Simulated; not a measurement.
input.yaml

```yaml
crystal:
  lattice:
    - [2.9889724614, 0.0, 0.0]
    - [0.0, 2.9889724614, 0.0]
    - [0.0, 0.0, 2.9889724614]
  atoms:
    - { symbol: Mn, position: [0.0, 0.0, 0.0], spin: 0.91 }
    - { symbol: Mn, position: [0.5, 0.5, 0.5], spin: -2.882 }
hamiltonian:
  xc: blyp
  pseudopotentials:
    kind: paw
    paw:
      Mn: "pseudopotentials/Mn.paw"
basis:
  ecutwfc: 420
  fft_grid_basis: typed
kpoints:
  mp_grid: { grid: [12, 12, 12], shift: [0, 0, 0] }
magnetization:
  spin_polarized: true
scf:
  occupations: { method: fermi_dirac, width: 0.05 }
  lower_state_search: "off"
output:
  stress: true
```

Output

```
Engine: dft, aarch64-unknown-linux-gnu
Pseudopotentials: kind: paw
Pseudopotential: Mn, paw, valence charge 15, recommended cutoff 420 eV (normal) 
Functional definition: BLYP
  parameter beta = 0.0042
  parameter a = 0.04918
  parameter b = 0.132
  parameter c = 0.2533
  parameter d = 0.349
  exchange = b88_x(beta = beta)
  correlation = lyp_c(a = a, b = b, c = c, d = d)
Crystal: 2 atoms, lattice volume = 26.703 Å³
Basis set: ecut = 420 eV, 485 PW (Γ), exchange–correlation on 40×40×40 points (8 copies of the dense FFT grid, shifted against one another)
Bands: 21, of which v1, the nominal top of the filled ones, is band 15 counted from 1 (14 counted from 0)
Symmetry: 48 space group operations
Space group: Pm-3m (ITA 221), of the structure as read, at distance tolerance 3.0e-5 Å
Magnetic group: BNS 221.92 (UNI 1594), of the structure as read, at distance tolerance 3.0e-5 Å
k-points: 84 of 1728
Non-local potential: Mn, projectors of the file, l = 0: 3, l = 1: 2, l = 2: 3, l = 3: 1
PAW form: soft (Blöchl's): semilocal exchange-correlation on the pseudo side does not see the compensation charge
PAW frozen core: Mn, regenerated for the run's functional, and the local potential with it (the file was generated under x = pbe(κ = 0.804, μ = 0.2195149727645171), c = pbe(β = 0.06672455060314922))
PAW one-centre angular grid: Mn, 590 points (default); XC on 64 Gauss nodes
Initial density: superposition of atomic densities (chi_scale 0.1, normalization cell)
Starting moments: Σ|m| = 3.792 μB on 2 of 2 sites
Initial wavefunctions: pseudopotential atomic-orbital guess
Functional: x = b88, c = lyp
iter 1 solved again at ethr=1.85e-3 eV; its pass at ethr=3.10e-3 eV (dr2=5.55e-1 eV) is discarded
SCF iter   1: F=—  HF=-7811.684425 eV  |F-HF|=—  |Δ(HF+E_count)|=         —  Δρ=3.67e-2 (↑3.67e-2 ↓2.79e-2)  dr2=5.54e-1  dr2_m=6.01e-2  M=-1.902 μB ∫|m|=3.575 μB  β_m=1.00  ethr=1.85e-3  ⟨swp⟩=1.0  Hψ=17452  notcnv=0
SCF iter   2: F=—  HF=-7811.725815 eV  |F-HF|=—  |Δ(HF+E_count)|=   4.14e-2  Δρ=2.16e-2 (↑1.80e-2 ↓2.16e-2)  dr2=1.32e-1  dr2_m=4.28e-2  M=-1.929 μB ∫|m|=3.819 μB  β_m=1.00  ethr=1.85e-3  ⟨swp⟩=2.8  Hψ=6136  notcnv=0
SCF iter   3: F=—  HF=-7811.792504 eV  |F-HF|=—  |Δ(HF+E_count)|=   6.67e-2  Δρ=4.70e-2 (↑4.70e-2 ↓3.67e-2)  dr2=2.16e0  dr2_m=8.00e-3  M=-2.019 μB ∫|m|=3.953 μB  β_m=1.00  ethr=4.41e-4  ⟨swp⟩=3.1  Hψ=6994  notcnv=0
SCF iter   4: F=—  HF=-7811.723682 eV  |F-HF|=—  |Δ(HF+E_count)|=   6.88e-2  Δρ=8.49e-3 (↑8.14e-3 ↓8.49e-3)  dr2=8.97e-3  dr2_m=9.66e-3  M=-1.971 μB ∫|m|=4.015 μB  β_m=1.00  ethr=4.41e-4  ⟨swp⟩=2.3  Hψ=5456  notcnv=0  defer=28
SCF iter   5: F=—  HF=-7811.740553 eV  |F-HF|=—  |Δ(HF+E_count)|=   1.69e-2  Δρ=5.17e-3 (↑1.48e-3 ↓5.17e-3)  dr2=8.67e-3  dr2_m=1.90e-3  M=-1.972 μB ∫|m|=4.058 μB  β_m=1.00  ethr=2.99e-5  ⟨swp⟩=2.3  Hψ=7618  notcnv=0  defer=28
SCF iter   6: F=—  HF=-7811.757821 eV  |F-HF|=—  |Δ(HF+E_count)|=   1.73e-2  Δρ=4.35e-3 (↑1.40e-3 ↓4.35e-3)  dr2=2.24e-3  dr2_m=1.93e-3  M=-1.981 μB ∫|m|=4.101 μB  β_m=1.00  ethr=2.89e-5  ⟨swp⟩=1.4  Hψ=3595  notcnv=0  defer=28
SCF iter   7: F=—  HF=-7811.768709 eV  |F-HF|=—  |Δ(HF+E_count)|=   1.09e-2  Δρ=2.78e-3 (↑2.78e-3 ↓2.04e-3)  dr2=7.94e-4  dr2_m=1.28e-3  M=-1.990 μB ∫|m|=4.141 μB  β_m=1.00  ethr=7.46e-6  ⟨swp⟩=1.6  Hψ=4318  notcnv=0  defer=28
SCF iter   8: F=—  HF=-7811.776292 eV  |F-HF|=—  |Δ(HF+E_count)|=   7.58e-3  Δρ=2.58e-3 (↑1.48e-3 ↓2.58e-3)  dr2=2.41e-4  dr2_m=9.27e-4  M=-1.993 μB ∫|m|=4.175 μB  β_m=0.30  ethr=2.65e-6  ⟨swp⟩=2.1  Hψ=4391  notcnv=0  defer=28
Mixer restart at iter 8: flushing history
spin-set hold released at iteration 8 (site moments contracting): the magnetisation degrees of freedom join the quasi-Newton model from the next iteration; the mixer history was flushed
SCF iter   9: F=—  HF=-7811.783572 eV  |F-HF|=—  |Δ(HF+E_count)|=   7.28e-3  Δρ=3.54e-3 (↑3.54e-3 ↓2.21e-3)  dr2=1.69e-3  dr2_m=1.70e-3  M=-1.998 μB ∫|m|=4.199 μB  β_m=0.65  ethr=8.02e-7  ⟨swp⟩=2.0  Hψ=6366  notcnv=0  defer=28
SCF iter  10: F=—  HF=-7811.801933 eV  |F-HF|=—  |Δ(HF+E_count)|=   1.84e-2  Δρ=1.65e-2 (↑1.12e-2 ↓1.65e-2)  dr2=2.26e-1  dr2_m=2.71e-3  M=-1.978 μB ∫|m|=4.223 μB  β_m=0.10  ethr=8.02e-7  ⟨swp⟩=2.7  Hψ=7403  notcnv=0  defer=28  recentre
SCF iter  11: F=—  HF=-7811.788537 eV  |F-HF|=—  |Δ(HF+E_count)|=   1.34e-2  Δρ=3.18e-3 (↑3.18e-3 ↓3.09e-3)  dr2=4.20e-4  dr2_m=2.19e-3  M=-2.001 μB ∫|m|=4.229 μB  β_m=0.19  ethr=8.02e-7  ⟨swp⟩=2.6  Hψ=7501  notcnv=0  defer=28
SCF iter  12: F=—  HF=-7811.795338 eV  |F-HF|=—  |Δ(HF+E_count)|=   6.80e-3  Δρ=2.88e-3 (↑2.71e-3 ↓2.88e-3)  dr2=3.38e-4  dr2_m=1.74e-3  M=-2.006 μB ∫|m|=4.303 μB  β_m=0.32  ethr=8.02e-7  ⟨swp⟩=2.1  Hψ=7694  notcnv=0  defer=27
SCF iter  13: F=—  HF=-7811.798168 eV  |F-HF|=—  |Δ(HF+E_count)|=   2.83e-3  Δρ=5.66e-4 (↑5.66e-4 ↓5.59e-4)  dr2=5.80e-5  dr2_m=6.22e-5  M=-2.015 μB ∫|m|=4.434 μB  β_m=0.65  ethr=8.02e-7  ⟨swp⟩=2.2  Hψ=7048  notcnv=0  defer=27
SCF iter  14: F=—  HF=-7811.798204 eV  |F-HF|=—  |Δ(HF+E_count)|=   3.67e-5  Δρ=3.28e-4 (↑3.28e-4 ↓3.04e-4)  dr2=9.17e-6  dr2_m=2.22e-5  M=-2.013 μB ∫|m|=4.437 μB  β_m=0.82  ethr=1.93e-7  ⟨swp⟩=1.2  Hψ=3797  notcnv=0  defer=28
SCF iter  15: F=—  HF=-7811.798221 eV  |F-HF|=—  |Δ(HF+E_count)|=   1.61e-5  Δρ=1.26e-4 (↑1.09e-4 ↓1.26e-4)  dr2=9.06e-6  dr2_m=1.25e-6  M=-2.012 μB ∫|m|=4.446 μB  β_m=0.91  ethr=3.06e-8  ⟨swp⟩=2.0  Hψ=5244  notcnv=0  defer=28
SCF iter  16: F=—  HF=-7811.798223 eV  |F-HF|=—  |Δ(HF+E_count)|=   1.95e-6  Δρ=3.60e-5 (↑9.55e-6 ↓3.60e-5)  dr2=8.66e-8  dr2_m=1.12e-7  M=-2.012 μB ∫|m|=4.446 μB  β_m=0.96  ethr=3.33e-10  ⟨swp⟩=3.1  Hψ=13511  notcnv=0
SCF iter  17: F=—  HF=-7811.798223 eV  |F-HF|=—  |Δ(HF+E_count)|=   2.30e-7  Δρ=1.63e-5 (↑1.63e-5 ↓1.29e-5)  dr2=1.62e-7  dr2_m=1.06e-8  M=-2.012 μB ∫|m|=4.446 μB  β_m=0.98  ethr=2.89e-10  ⟨swp⟩=4.0  Hψ=11553  notcnv=0
SCF iter  18: F=-7811.798223 eV  HF=-7811.798223 eV  |F-HF|=4.71e-10  |Δ(HF+E_count)|=   2.08e-8  Δρ=1.78e-6 (↑1.29e-6 ↓1.78e-6)  dr2=7.16e-10  dr2_m=2.98e-10  M=-2.012 μB ∫|m|=4.445 μB  ethr=2.89e-10  ⟨swp⟩=2.2  Hψ=11379  notcnv=0
SCF 1 converged in 18 iterations: F = -7811.798223 eV  dr2 = 7.16e-10
SCF converged after 18 iterations
Magnetization: -2.0118 μB (13.9941 up, 16.0059 down)
Absolute magnetization: 4.4497 μB (∫|ρ↑−ρ↓|, with the PAW one-centre terms)
Spin contamination: 1.0983 ħ² per cell (⟨S²⟩ above its minimum at these occupations)
Per-site moments (μB) at R_I (Å): [(1.1272746101889586, 1.0677670091486071), (-3.1076842598282863, 1.0677670091486071)]
Free energy (F): -7811.798223 eV
Harris-Foulkes:  -7811.798223 eV  (|F-HF|=4.71e-10)
Internal energy: -7811.773185 eV  (E = F + TS)
E sigma→0 (E₀):  -7811.785704 eV
Entropy (-TS):   -0.025038 eV (-12.519 meV/atom)
Fermi energy:    16.550216 eV
--- Per-component energies (eV) ---
  E_band       = -425.589024
  E_kinetic    = 607.083172
  E_local      = -3593.305382  (includes V_loc(G=0)·N_el)
  E_nonlocal   = 481.515414
  E_hartree    = 1479.226077
  E_xc         = -223.340147
  E_vxc        = -285.174886  (∫ρ·V_xc dr)
  E_paw        = -2618.201313  (= ΣΔE_a)
  E_vpaw       = -594.161521  (= ΣTr[D̂ρ^β])
  E_aug_tail   = -0.000020  (compensation charges beyond the density's cutoff)
  E_ewald      = -3944.775750
  E_core_change = 0.024765  (= ΣΔE_core)
  E_smearing   = -0.025038  (= −TS)
  E_closure    = 0.000000  (closes the sum)
  Σ components = -7811.798223   (vs F -7811.798223, Δ=0.00e0)
--- Stress (GPa, compression-positive) ---
       -9.710863      -0.000000       0.000000
        0.000000      -9.710863       0.000000
        0.000000       0.000000      -9.710863
  P = ⅓ Tr σ = -9.7109 GPa (-97.109 kbar)
```

Time and hardware: the BLYP equation of state behind this (2 atoms in its input) took 4.2 s on 2 threads (processor not recorded). The program was a development build.
